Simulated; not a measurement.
# LaS (rocksalt): response to moved atoms and strain

Aim: move atoms of LaS (rocksalt) or strain its cell, and read the forces, the stress and the rise in energy.

Method: DFT HSE06, scalar-relativistic, plane waves, PAW, in the unnamed code.

## 1. The starting structure

The structure is cubic, space group Fm-3m (No. 225). Conventional cell: a = 5.855 Å, b = 5.855 Å, c = 5.855 Å, α = 90.00°, β = 90.00°, γ = 90.00°. La (site symmetry m-3m) has 6 S at 2.93 Å as nearest neighbours. S (site symmetry m-3m) is surrounded by 6 La at 2.93 Å.

Structure file:

```
La S
1.0
     0.00000    2.92750    2.92750
     2.92750    0.00000    2.92750
     2.92750    2.92750    0.00000
La S
1 1
Direct
  0.50000 0.50000 0.50000
  0.00000 0.00000 0.00000
```

An earlier run at HSE06 left this cell at 25.089 Å³/atom and 0.00 GPa (6×6×6 mesh).

The changes: atom 1 (La) moved 0.2 Å along z; strain e1 = +0.03, atoms carried along.

## 2. Atom 1 (La) moved 0.2 Å along z

File input.yaml:

```yaml
crystal:
  lattice:
    - [0.0, 2.9274969268, 2.9274969268]
    - [2.9274969268, 0.0, 2.9274969268]
    - [2.9274969268, 2.9274969268, 0.0]
  atoms:
    - { symbol: La, position: [0.5341588745, 0.5341588745, 0.4658411255] }
    - { symbol: S, position: [0.0, 0.0, 0.0] }
basis:
  ecutwfc: 420
  ecutrho_ratio: 4
kpoints:
  mp_grid: { grid: [6, 6, 6] }
hamiltonian:
  xc: hse06
scf:
  occupations: { method: gaussian, width: 0.05 }
output:
  forces: true
  stress: true
  eigenvalues: true
  write_density: true
  write_potential: true
  elf: true
  volumetric_format: npy
```

Started as:

```bash
> dft run input.yaml --threads 4 --pin off --max-ram 8192MiB --backend cpu --events-out ev --progress --plain --runs-dir out
```

Output:

```text
Warning: output.stress: scf.convergence.dr2_threshold = 1e-7 eV (the SCF's general default) is looser than the 2e-10 eV advised for a printed stress (1e-10 eV for each atom of the cell: 2). What an SCF threshold leaves in a stress goes as its square root, and in the free energy as the threshold itself, and one threshold admits the most on a small cell: of the crystals measured, under no hybrid functional and no lock of the moments, on runs that ended without the residual-converged pass, on stresses that held no estimate of that error, the worst erred by over 100 MPa in a component at 1e-7 eV an atom and by under 5 at 1e-10. Set scf.convergence.dr2_threshold to 2e-10 eV or tighter. The threshold is an SCF's pass mark: one that does not reach it within its budget of iterations ends unconverged, or closes short of it on a stop that the run arms, and scf.convergence.dr2_threshold's page says what that costs each kind of run
Warning: output.stress: scf.exx.energy_threshold = 1e-6 eV is looser than the 2e-8 eV advised for a stress under a hybrid functional (1e-8 eV for each atom of the cell: 2). Every SCF of the exchange loop can meet its threshold on dr2 while the loop round them stops early: no threshold on dr2 bounds what that leaves in the stress. Set scf.exx.energy_threshold to 2e-8 eV or tighter. The threshold is the loop's pass mark: a loop that does not reach it within its budget of cycles ends unconverged, and scf.exx.energy_threshold's page has the law
Warning: RAYON_NUM_THREADS=4 ignored (pool sized by the plan → 4); use --threads N
Engine: dft, x86_64-unknown-linux-gnu
Pseudopotentials: kind: paw
Pseudopotential: La, paw, valence charge 11, recommended cutoff 420 eV (normal), La.paw
Pseudopotential: S, paw, valence charge 6, recommended cutoff 420 eV (normal), S.paw
Functional definition: HSE06
  parameter a = 0.25
  parameter omega = 0.11/bohr
  exchange = pbe_x - a*pbe_x_sr(omega) + a*exact_x_sr(omega)
  correlation = pbe_c
Crystal: 2 atoms, lattice volume = 50.179 Å³
Basis set: ecut = 420 eV, 941 PW (Γ), exchange–correlation on 60×60×60 points (8 copies of the dense FFT grid, shifted against one another)
Bands: 13, of which v1, the nominal top of the filled ones, is band 9 counted from 1 (8 counted from 0)
Symmetry: 8 space group operations
Space group: I4mm (ITA 107), of the structure as read, at distance tolerance 3.7e-5 Å
k-points: 30 of 216 (time reversal used)
Non-local potential: La, projectors of the file, l = 0: 3, l = 1: 2, l = 2: 2, l = 3: 3
Non-local potential: S, projectors of the file, l = 0: 2, l = 1: 2, l = 2: 2
PAW form: soft (Blöchl's): semilocal exchange-correlation on the pseudo side does not see the compensation charge
PAW frozen core: La, regenerated for the run's functional, and the local potential with it (the file was generated under x = pbe(κ = 0.804, μ = 0.2195149727645171), c = pbe(β = 0.06672455060314922))
PAW frozen core: S, regenerated for the run's functional, and the local potential with it (the file was generated under x = pbe(κ = 0.804, μ = 0.2195149727645171), c = pbe(β = 0.06672455060314922))
PAW one-centre angular grid: La, 590 points (default); XC on 64 Gauss nodes
PAW one-centre angular grid: S, 110 points (default); XC on 64 Gauss nodes
Initial density: superposition of atomic densities (neutral atoms: chi_scale 0, normalization atom), corrected by the library's trained network
Initial wavefunctions: pseudopotential atomic-orbital guess
Functional: x = pbe(κ = 0.804, μ = 0.2195149727645171), c = pbe(β = 0.06672455060314922), warm-up for x = pbe(κ = 0.804, μ = 0.2195149727645171) + 0.25 (exact − pbe) at short range (hse, ω = 0.20786987370883472 Å⁻¹), c = pbe(β = 0.06672455060314922); HSE06 as pw.x's `hse` composes it (authors' and Libxc's form: `xc: wpbeh`)
SCF iter   1: F=—  HF=-7156.390399 eV  |F-HF|=—  |Δ(HF+E_count)|=         —  Δρ=2.11e-3  dr2=1.55e-3  ethr=1.77e-3  ⟨swp⟩=7.0  Hψ=2030  notcnv=0
preconditioner: auto → Kerker (q_TF=auto, 2.278 Å⁻¹)  [metal: Δε(μ)=0.053 eV  Ē_g=11.754 eV  σ=0.050 eV  W_gap=0.46  n_scr=14 (ndim 8)  ℏωp=20.3 eV  f_vac=0.000  D(μ)=1.15/eV (n_scr^D=8)]
SCF iter   2: F=—  HF=-7156.391415 eV  |F-HF|=—  |Δ(HF+E_count)|=   1.02e-3  Δρ=1.32e-3  dr2=7.45e-4  ethr=9.11e-6  ⟨swp⟩=5.2  Hψ=1429  notcnv=0  defer=4
SCF iter   3: F=—  HF=-7156.391414 eV  |F-HF|=—  |Δ(HF+E_count)|=   1.03e-6  Δρ=4.98e-4  dr2=1.06e-4  ethr=4.38e-6  ⟨swp⟩=5.7  Hψ=1357  notcnv=1  defer=2
SCF iter   4: F=—  HF=-7156.391374 eV  |F-HF|=—  |Δ(HF+E_count)|=   3.97e-5  Δρ=1.63e-4  dr2=1.11e-5  ethr=6.23e-7  ⟨swp⟩=4.0  Hψ=974  notcnv=0  defer=1
iter 5 solved again at ethr=4.80e-9 eV; its pass at ethr=6.53e-8 eV (dr2=8.15e-7 eV) is discarded
SCF iter   5: F=—  HF=-7156.391376 eV  |F-HF|=—  |Δ(HF+E_count)|=   1.69e-6  Δρ=3.30e-5  dr2=8.88e-7  ethr=4.80e-9  ⟨swp⟩=4.2  Hψ=1722  notcnv=0
SCF iter   6: F=—  HF=-7156.391376 eV  |F-HF|=—  |Δ(HF+E_count)|=   1.49e-7  Δρ=1.42e-5  dr2=1.19e-7  ethr=4.80e-9  ⟨swp⟩=3.6  Hψ=799  notcnv=0
SCF iter   7: F=—  HF=-7156.391376 eV  |F-HF|=—  |Δ(HF+E_count)|=   1.70e-8  Δρ=3.49e-6  dr2=9.70e-9  ethr=6.98e-10  ⟨swp⟩=3.9  Hψ=877  notcnv=0
SCF iter   8: F=-7156.391376 eV  HF=-7156.391376 eV  |F-HF|=2.81e-10  |Δ(HF+E_count)|=  8.09e-11  Δρ=1.18e-6  dr2=5.28e-10  ethr=5.70e-11  ⟨swp⟩=4.8  Hψ=1031  notcnv=0
SCF 1 converged in 8 iterations: F = -7156.391376 eV  dr2 = 5.28e-10
Initial density: handed on by an earlier stage of this run
Initial wavefunctions: those handed on with the density
Functional: x = pbe(κ = 0.804, μ = 0.2195149727645171) + 0.25 (exact − pbe) at short range (hse, ω = 0.20786987370883472 Å⁻¹), c = pbe(β = 0.06672455060314922); HSE06 as pw.x's `hse` composes it (authors' and Libxc's form: `xc: wpbeh`)
Exchange kernel: α = 0.2500, screened, ω = 0.2079 Å⁻¹, Wigner–Seitz truncation, v(0) = 1046.7547 eV·Å³, q-mesh 6×6×6, nearest image of the exchange supercell L = 24.84 Å, pair-density grid 15×15×15, without the augmentation charges, whose exchange is taken in its separable form by FFT convolution over the k-point mesh (sized by the pseudopotential files, 24×24×24 at the most), smooth part of the exact exchange by density-matrix convolution
Frozen-core exchange: fock
iter 1 solved again at ethr=6.61e-5 eV; its pass at ethr=1.00e-1 eV (dr2=1.12e-2 eV) is discarded
[... 1 line left out ...]
eigensolver tolerance schedule calibrated: the retry pair's looser diagonalisation under-reported the residual by θ = 0.76 (0.24/decade); ethr = c·dr2/N_el runs at the constant in force after the calibration composes with the one it found (an armed cap, an earlier calibration), c = 1.7e-2
preconditioner: auto → Kerker (q_TF=auto, 2.278 Å⁻¹)  [metal: Δε(μ)=0.050 eV  Ē_g=14.515 eV  σ=0.050 eV  W_gap=0.48  n_scr=14 (ndim 8)  ℏωp=20.3 eV  f_vac=0.000  D(μ)=0.87/eV (n_scr^D=0)]
[... 1 line left out ...]
SCF iter   3: F=—  HF=-7161.609744 eV  |F-HF|=—  |Δ(HF+E_count)|=   7.22e-3  Δρ=8.04e-4  dr2=8.99e-4  ethr=1.52e-5  ⟨swp⟩=6.4  Hψ=1607  notcnv=0  defer=21
SCF iter   4: F=—  HF=-7161.621998 eV  |F-HF|=—  |Δ(HF+E_count)|=   1.23e-2  Δρ=6.84e-4  dr2=4.62e-4  ethr=3.73e-7  ⟨swp⟩=7.4  Hψ=1914  notcnv=0  defer=20
SCF iter   5: F=—  HF=-7161.621812 eV  |F-HF|=—  |Δ(HF+E_count)|=   1.86e-4  Δρ=1.00e-4  dr2=2.78e-5  ethr=3.73e-7  ⟨swp⟩=4.8  Hψ=1345  notcnv=0
SCF iter   6: F=—  HF=-7161.622068 eV  |F-HF|=—  |Δ(HF+E_count)|=   2.55e-4  Δρ=9.45e-5  dr2=7.29e-6  ethr=4.29e-9  ⟨swp⟩=8.6  Hψ=2171  notcnv=0  defer=50
SCF iter   7: F=-7161.622065 eV  HF=-7161.622065 eV  |F-HF|=2.26e-10  |Δ(HF+E_count)|=   2.31e-6  Δρ=5.42e-6  dr2=3.37e-7  ethr=4.29e-9  ⟨swp⟩=5.1  Hψ=1353  notcnv=0
SCF 2 stopped early in 7 iterations: F = -7161.622065 eV  dr2 = 3.37e-7
  Residual-converged pass: ⟨swp⟩=3.1  Hψ=910  notcnv=0  max |occ|·‖R‖ = 6.2e-6 eV (tolerance 6.7e-6 eV)  dr2=3.37e-7  dr2_onsite=1.09e-9  max |Δocc| = 1.3e-8
hybrid outer 1: dexx = +1.387e-2 eV, tail = 2.53e-5 eV
Exchange kernel: α = 0.2500, screened, ω = 0.2079 Å⁻¹, Wigner–Seitz truncation, v(0) = 1046.7547 eV·Å³, q-mesh 6×6×6, nearest image of the exchange supercell L = 24.84 Å, pair-density grid 15×15×15, without the augmentation charges, whose exchange is taken in its separable form by FFT convolution over the k-point mesh (sized by the pseudopotential files, 24×24×24 at the most), smooth part of the exact exchange by density-matrix convolution
Frozen-core exchange: fock
SCF iter   1: F=—  HF=-7161.621549 eV  |F-HF|=—  |Δ(HF+E_count)|=         —  Δρ=3.83e-5  dr2=1.34e-6  ethr=7.45e-7  ⟨swp⟩=9.0  Hψ=1509  notcnv=0
preconditioner: auto → Kerker (q_TF=auto, 2.278 Å⁻¹)  [metal: Δε(μ)=0.052 eV  Ē_g=14.241 eV  σ=0.050 eV  W_gap=0.49  n_scr=14 (ndim 8)  ℏωp=20.3 eV  f_vac=0.000  D(μ)=0.87/eV (n_scr^D=0)]
SCF iter   2: F=—  HF=-7161.621549 eV  |F-HF|=—  |Δ(HF+E_count)|=   8.40e-8  Δρ=1.39e-5  dr2=1.74e-7  ethr=6.30e-9  ⟨swp⟩=4.3  Hψ=870  notcnv=0
SCF iter   3: F=—  HF=-7161.621549 eV  |F-HF|=—  |Δ(HF+E_count)|=   5.82e-7  Δρ=6.98e-6  dr2=4.40e-8  ethr=5.71e-10  ⟨swp⟩=6.3  Hψ=1620  notcnv=0  defer=65
SCF iter   4: F=—  HF=-7161.621549 eV  |F-HF|=—  |Δ(HF+E_count)|=   1.54e-8  Δρ=1.70e-6  dr2=3.15e-9  ethr=2.36e-10  ⟨swp⟩=4.9  Hψ=1180  notcnv=0  defer=28
SCF iter   5: F=-7161.621549 eV  HF=-7161.621549 eV  |F-HF|=7.30e-10  |Δ(HF+E_count)|=   1.32e-8  Δρ=1.24e-6  dr2=9.82e-10  ethr=1.19e-11  ⟨swp⟩=6.3  Hψ=1616  notcnv=0  defer=83
SCF 3 converged in 5 iterations: F = -7161.621549 eV  dr2 = 9.82e-10
  Residual-converged pass: ⟨swp⟩=3.6  Hψ=942  notcnv=0  max |occ|·‖R‖ = 2.7e-7 eV (tolerance 2.7e-7 eV)  dr2=9.87e-10  dr2_onsite=3.39e-11  max |Δocc| = 2.5e-12
hybrid outer 2: dexx = +6.693e-7 eV, tail = 9.23e-9 eV, Δε = 3.24e-3 eV (about 7.02e-5 eV left of the loop's levels), ΔF = 5.45e-3 eV/Å (tail 8.36e-4)
hybrid SCF converged: 2 outer / 12 inner (+8 warm-up), last move |dexx| = 6.69e-7 eV, tail = 9.23e-9 eV
Stability not checked: this state was not tested for a lower state beside it, because the functional holds exact exchange (a hybrid, or Hartree-Fock), whose exchange loop this test does not read (fock_operator; see scf.lower_state_search)
Free energy (F): -7161.621549 eV
Frozen-core exchange: fock
Harris-Foulkes:  -7161.621549 eV  (|F-HF|=7.30e-10)
Internal energy: -7161.620456 eV  (E = F + TS)
E sigma→0 (E₀):  -7161.621003 eV
Entropy (-TS):   -0.001093 eV (-0.547 meV/atom)
Fermi energy:    12.131704 eV
--- Per-component energies (eV) ---
  E_band       = -44.763482
  E_kinetic    = 301.522511
  E_local      = -388.545149  (includes V_loc(G=0)·N_el)
  E_nonlocal   = 121.853918
  E_hartree    = 123.877686
  E_xc         = -192.440533
  E_vxc        = -191.040357  (∫ρ·V_xc dr)
  E_exx        = -33.342612  (= α·E_x^exact, valence–valence)
  E_paw        = -6033.849917  (= ΣΔE_a)
  E_vpaw       = -69.624481  (= ΣTr[D̂ρ^β])
  E_aug_tail   = 0.000001  (compensation charges beyond the density's cutoff)
  E_ewald      = -1060.432952
  E_core_change = -0.263411  (= ΣΔE_core)
  E_smearing   = -0.001093  (= −TS)
  E_closure    = -0.000000  (closes the sum)
  Σ components = -7161.621549   (vs F -7161.621549, Δ=9.09e-13)
--- Forces (eV/Å), atoms counted from 1 ---
  atom   1  La     0.00000000     0.00000000    -1.40417444
  atom   2  S     -0.00000000     0.00000000     1.40425167
  max |Σ_I F_I| component: 7.72e-5 eV/Å
--- Stress (GPa, compression-positive) ---
        0.124102       0.000000       0.000000
        0.000000       0.124102       0.000000
        0.000000      -0.000000       3.699075
  P = ⅓ Tr σ = 1.3158 GPa (13.158 kbar)
--- Band table (eV; the first three rows and the last of 30) ---
  k-point 0: bands = ["-24.1728", "-6.6114", "-6.5165", "-6.5165", "-3.8985", "7.7472", "7.7521", "7.7521", "12.1746", "12.2778", "12.2778", "13.2884", "13.4826"]
  k-point 1: bands = ["-24.1509", "-7.0386", "-6.5686", "-6.5315", "-3.3633", "6.8343", "7.2700", "7.3761", "12.1220", "12.6297", "12.6299", "14.2627", "14.3152"]
  k-point 2: bands = ["-24.1065", "-7.7045", "-6.5984", "-6.5609", "-2.5394", "5.6141", "6.5310", "6.5873", "12.7376", "13.8024", "13.8104", "15.3062", "15.3802"]
  k-point 29: bands = ["-24.0560", "-7.4493", "-6.8261", "-6.8261", "-3.6866", "7.3765", "7.7764", "7.7764", "9.7124", "14.7147", "15.0648", "15.4107", "15.5332"]
```

Wall time 27 s (4 threads of Intel Xeon Platinum 8259CL at 2.50GHz (Skylake/Cascade Lake), shared host); peak memory 1.7 GiB.

Result: volume 25.089 Å³/atom, pressure 1.32 GPa, metallic.

Forces on the atoms, as numbers:

| atom | x (eV/Å) | y (eV/Å) | z (eV/Å) |
| --- | --- | --- | --- |
| La1 | 0.000 | 0.000 | -1.404 |
| S2 | 0.000 | 0.000 | 1.404 |

The maps below are laid out on this run's own conventional cell (a, b, c = 4.140, 4.140, 5.855 Å).

Density in a lattice plane of the grid's cell (edges 4.14 and 5.85 Å, at 0.000 of the third edge), which holds La and S.

Values in e/Å³, 12 rows by 8 columns:
```
 1.00  0.98  0.36  0.11  0.07  0.11  0.36  0.98
 0.57  0.40  0.17  0.08  0.06  0.08  0.17  0.40
 0.19  0.14  0.08  0.05  0.05  0.05  0.08  0.14
 0.40  0.26  0.10  0.06  0.05  0.06  0.10  0.26
 1.52  1.17  0.31  0.08  0.06  0.08  0.31  1.17
 1.34  1.63  0.64  0.11  0.07  0.11  0.64  1.63
 1.42  1.64  0.60  0.11  0.07  0.11  0.60  1.64
 1.38  0.96  0.25  0.07  0.06  0.07  0.25  0.96
 0.42  0.28  0.11  0.06  0.05  0.06  0.11  0.28
 0.64  0.44  0.17  0.07  0.05  0.07  0.17  0.44
 1.05  1.00  0.36  0.11  0.06  0.11  0.36  1.00
-0.05  1.04  0.49  0.13  0.07  0.13  0.49  1.04
```
Columns run along the first of these edges and rows up along the second, over one cell in 8 and 12 even steps from the bottom left corner. Atoms in the plane (fractional): La at (0.00, 0.47), S at (0.00, 0.00).

ELF in the same plane.

Ten even steps from ' ' (0.01) to '@' (0.86):
```
::==%%@@@@##--..  ..--##@@@@%%==
%%@@@@@@%%**--......--**%%@@@@@@
@@@@@@%%##++::......::++##%%@@@@
######**==--::......::--==**####
::::::::..................::::::
......      ..........      ....
##**++--..    ......    ..--++**
@@@@@@%%==..    ..    ..==%%@@@@
**##@@@@##::          ::##@@@@##
  ::##@@%%--          --%%@@##::
  ..##@@%%--..      ..--%%@@##..
--++@@@@%%--..  ..  ..--%%@@@@++
%%@@@@%%++..  ......  ..++%%@@@@
%%##**==..  ..........  ..==**##
----::......................::--
++++++==--::..........::--==++++
@@@@@@%%##==::......::==##%%@@@@
%%@@@@@@%%**--......--**%%@@@@@@
::==%%@@@@##--..  ..--##@@@@%%==
  ..##@@@@##==..  ..==##@@@@##..
```
Columns run along the first of these edges and rows up along the second, over one cell in 16 and 20 even steps from the bottom left corner. Atoms in the plane (fractional): La at (0.00, 0.47), S at (0.00, 0.00).

Both are smooth fields of the valence electrons: close to the nuclei they are not physical.

Maxima of ELF outside the ion cores: 0.86 in the shell around S, 0.9 Å from S.

## 3. Strain e1 = +0.03, atoms carried along

File input.yaml:

```yaml
crystal:
  lattice:
    - [0.0, 2.9274969268, 2.9274969268]
    - [3.0153218346, 0.0, 2.9274969268]
    - [3.0153218346, 2.9274969268, 0.0]
  atoms:
    - { symbol: La, position: [0.5, 0.5, 0.5] }
    - { symbol: S, position: [0.0, 0.0, 0.0] }
basis:
  ecutwfc: 420
  ecutrho_ratio: 4
kpoints:
  mp_grid: { grid: [6, 6, 6] }
hamiltonian:
  xc: hse06
scf:
  occupations: { method: gaussian, width: 0.05 }
output:
  forces: true
  stress: true
  eigenvalues: true
```

Started as:

```bash
> dft run input.yaml --threads 4 --pin off --max-ram 8192MiB --backend cpu --events-out ev --progress --plain --runs-dir out
```

Output (excerpt; [...] marks lines left out):

```text
Warning: output.stress: scf.convergence.dr2_threshold = 1e-7 eV (the SCF's general default) is looser than the 2e-10 eV advised for a printed stress (1e-10 eV for each atom of the cell: 2). What an SCF threshold leaves in a stress goes as its square root, and in the free energy as the [...]
Warning: output.stress: scf.exx.energy_threshold = 1e-6 eV is looser than the 2e-8 eV advised for a stress under a hybrid functional (1e-8 eV for each atom of the cell: 2). Every SCF of the exchange loop can meet its threshold on dr2 while the loop round them stops early: no threshold on [...]
Warning: RAYON_NUM_THREADS=4 ignored (pool sized by the plan → 4); use --threads N
[...]
Pseudopotentials: kind: paw
Pseudopotential: La, paw, valence charge 11, recommended cutoff 420 eV (normal), La.paw
Pseudopotential: S, paw, valence charge 6, recommended cutoff 420 eV (normal), S.paw
Functional definition: HSE06
[...]
Crystal: 2 atoms, lattice volume = 51.684 Å³
Basis set: ecut = 420 eV, 975 PW (Γ), exchange–correlation on 60×60×60 points (8 copies of the dense FFT grid, shifted against one another)
[...]
SCF iter   4: F=-7161.731980 eV  HF=-7161.731980 eV  |F-HF|=7.80e-10  |Δ(HF+E_count)|=   1.11e-8  Δρ=2.86e-6  dr2=1.32e-8  ethr=1.59e-10  ⟨swp⟩=4.6  Hψ=1038  notcnv=0  defer=29
[...]
hybrid outer 2: dexx = +3.884e-6 eV, tail = 3.31e-8 eV, Δε = 4.42e-3 eV (about 1.17e-4 eV left of the loop's levels)
hybrid SCF converged: 2 outer / 9 inner (+8 warm-up), last move |dexx| = 3.88e-6 eV, tail = 3.31e-8 eV
Stability not checked: this state was not tested for a lower state beside it, because the functional holds exact exchange (a hybrid, or Hartree-Fock), whose exchange loop this test does not read (fock_operator; see scf.lower_state_search)
Free energy (F): -7161.731981 eV
Frozen-core exchange: fock
[...]
E sigma→0 (E₀):  -7161.731015 eV
Entropy (-TS):   -0.001932 eV (-0.966 meV/atom)
Fermi energy:    11.779924 eV
[...]
--- Forces (eV/Å), atoms counted from 1 ---
  atom   1  La     0.00000000    -0.00000000     0.00000000
  atom   2  S      0.00000000    -0.00000000    -0.00000000
[...]
--- Stress (GPa, compression-positive) ---
       -5.048569       0.000000       0.000000
        0.000000      -0.819597      -0.000000
        0.000000      -0.000000      -0.819597
  P = ⅓ Tr σ = -2.2293 GPa (-22.293 kbar)
--- Band table (eV; the first three rows and the last of 30) ---
  k-point 0: bands = ["-24.6651", "-7.0272", "-7.0272", "-7.0122", "-4.2556", "7.4606", "7.5575", "7.5575", "11.5461", "11.8860", "11.8860", "12.5951", "12.9544"]
[...]
```

It took 27 s on 4 threads of Intel Xeon Platinum 8259CL at 2.50GHz (Skylake/Cascade Lake), shared host; peak memory 1.6 GiB.

Result: volume 25.842 Å³/atom, pressure -2.23 GPa, no gap.

## 4. The distortions side by side

| change | change of free energy (meV/atom) | largest force (eV/Å) | largest change of stress (GPa) |
| --- | --- | --- | --- |
| atom 1 (La) moved 0.2 Å along z | 67.59 | 1.404 | 3.70 |
| strain e1 = +0.03, atoms carried along | 12.38 | 0.000 | 5.05 |

Moving atom 1 by 0.20 Å meets a restoring force of 1.404 eV/Å along the move, a force constant of about 7.0 eV/Å². The strain e1 = +0.03 changes that stress component by -5.05 GPa (compression positive), a ratio of 168 GPa; that is a secant over a finite strain with the atoms carried along, not the elastic constant. No change lowers the energy by more than 0.5 meV/atom; other distortions weren't tried. Spin polarisation wasn't allowed in this run. The program warned that the SCF threshold is loose for the stress of this hybrid run. For a metal under a hybrid functional this mesh is coarse.
